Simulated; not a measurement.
# Hf6F: a bulk modulus from differences

The cell was found from a proposed guess, not taken from experiment.

All numbers below come from DFT PBE, scalar-relativistic, plane waves, PAW. Settings of the last relaxation (7-atom cell): 420 eV, 6×6×6 k points, Gaussian smearing of 0.10 eV, no spin polarisation.

Space group P-31m (No. 162). a = 5.620 Å, b = 5.620 Å, c = 5.180 Å, α = 90.00°, β = 90.00°, γ = 120.00°
```
atom  site  symmetry       x       y       z
  Hf    6k       ..m  0.3439  0.3439  0.7368
   F    1a      -3.m  0.0000  0.0000  0.0000
```

The cell was set to several volumes, with shape and atoms relaxed at each where symmetry leaves them free. Pressure is positive in compression, and energies count from the lowest row. No row has a gap on its mesh.

```csv
row,V (Å³/atom),P (GPa),ΔE (meV/atom)
1,17.816,18.51,126.9
2,18.423,?,?
3,19.030,7.93,28.6
4,19.638,3.68,6.8
5,20.245,0.00,0.0
6,20.853,-3.18,6.2
7,21.460,-5.93,23.6
8,22.270,-8.99,61.6
```

Question: Find B = −V·ΔP/ΔV from rows 4 and 6 and from rows 1 and 3, and from the two its slope B′ and its value B0 at zero pressure.

Answer: Rows 4 and 6 give −(19.638 + 20.853)/2 × (-3.18 − (3.68))/(20.853 − 19.638) = 114.3 GPa at a mean pressure of 0.25 GPa. Rows 1 and 3 give −(17.816 + 19.030)/2 × (7.93 − (18.51))/(19.030 − 17.816) = 160.6 GPa at a mean pressure of 13.22 GPa. So B′ = (160.6 − 114.3)/(13.22 − (0.25)) = 3.57 and B0 = 114.3 − 3.57 × (0.25) = 113.4 GPa. A third-order Birch–Murnaghan fit to all the energies gives B0 = 113.8 GPa and B′ = 3.8.

Question: Estimate the pressure and energy of row 2.

Answer: From row 5, V0 = 20.245 × (1 + (0.00)/113.4) = 20.245 Å³/atom. Murnaghan's form P = (B0/B′)·[(V0/V)^B′ − 1] gives (113.4/3.57) × [(20.245/18.423)^3.57 − 1] = 12.72 GPa; the computed pressure is 12.84 GPa, so the estimate is off by -0.12 GPa. The work of compression from row 3, with the mean of the two pressures, gives ΔE = 28.6 + (12.72 + 7.93)/2 × (19.030 − 18.423)/160.2 × 1000 = 67.7 meV/atom (1 eV/Å³ = 160.2 GPa); the computed value is 67.8 meV/atom.

These runs have no spin–orbit coupling, which can matter for Hf. The cell is a metal run without spin; a magnetic state may lie lower. All volumes keep the k mesh of the relaxed cell. A later test with randomly moved atoms came back to the same energy, though modes that don't fit the test's cell weren't probed.

Wall-clock times with 7 atoms in the input, where recorded: PBE cell relaxation (2 runs), 23 s to 2.4 min each; PBE fixed-volume relaxation (7 runs), 58 s to 1.8 min each. They ran on one thread of Intel Xeon 6975P-C (Granite Rapids). Launch command: `dft run input.yaml --threads 1 --pin off --max-ram 2560MiB --backend cpu --events-out ev --progress --plain --runs-dir out`. This isn't a like-for-like benchmark. The hosts were shared, and the program was a development build.
